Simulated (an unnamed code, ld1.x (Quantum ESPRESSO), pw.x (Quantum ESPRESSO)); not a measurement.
# Equation-of-state test of one TM potential (S)

```
Element                 : S (Z = 16)
Generator               : ld1.x (Quantum ESPRESSO) 7.5
Type                    : norm-conserving Troullier–Martins (Kleinman–Bylander form)
Functional              : PBE
Relativity              : scalar-relativistic
Frozen core             : [Ne]
Valence charge          : 6
Reference configuration : 3s2 3p4
Partial waves           : 3s (bound): rc 1.25 bohr; 3d channel at 5.27 Ry: rc 1.20 bohr; 3p (bound): rc 1.30 bohr
Local potential         : the p channel
Core correction         : Bessel-smoothed model core, default radius (core density twice the valence density)
```

Crystal test: fcc S in pw.x 7.5, no spin, 14³ k-points, Fermi–Dirac smearing 0.01 Ry, cutoffs 120/480 Ry. The reference is all-electron LAPW (unnamed code) with the same functional, mesh and smearing; V0 and B0 come from Birch–Murnaghan fits to the pressures at five volumes. Errors are pseudo minus all-electron; Δ is the rms difference of the E(V) curves that follow from these fits, minima aligned, over ±6 % about the mean V0. Mesh and smearing are coarse, so the numbers serve the comparison and aren't converged zero-temperature values; the lattice is a test structure that the element need not adopt.

```json
{"V (Å³/atom)": "15.144", "P all-electron (GPa)": "4.26", "P pseudo (GPa)": "5.15"}
{"V (Å³/atom)": "15.542", "P all-electron (GPa)": "1.94", "P pseudo (GPa)": "2.73"}
{"V (Å³/atom)": "15.941", "P all-electron (GPa)": "-0.09", "P pseudo (GPa)": "0.61"}
{"V (Å³/atom)": "16.340", "P all-electron (GPa)": "-1.87", "P pseudo (GPa)": "-1.24"}
{"V (Å³/atom)": "16.738", "P all-electron (GPa)": "-3.42", "P pseudo (GPa)": "-2.87"}
```

All-electron: a0 = 3.994 Å (V0 = 15.92 Å³/atom), B0 = 76.3 GPa.

Pseudopotential: mean pressure error (GPa): +0.71; a0 (Å): 4.006; a0 error (%): +0.30; B0 error (%): +0.5; Δ (meV/atom): 2.4.

**Question.** At the middle volume, how do free energy and pressure move when the wave cutoff is lowered (ecutrho kept at four times it)?

**Answer.**

| cutoff (Ry) | shift of F (meV/atom) | shift of P (GPa) |
| --- | --- | --- |
| 54 | +92.6 | -2.67 |
| 72 | +24.8 | -0.04 |
| 96 | +11.6 | -0.26 |

The run at the middle volume (104 k-points, 6 iterations) took about 29 s on one core of a shared host (Neoverse-V1, 32 threads, 247 GiB, load 10).
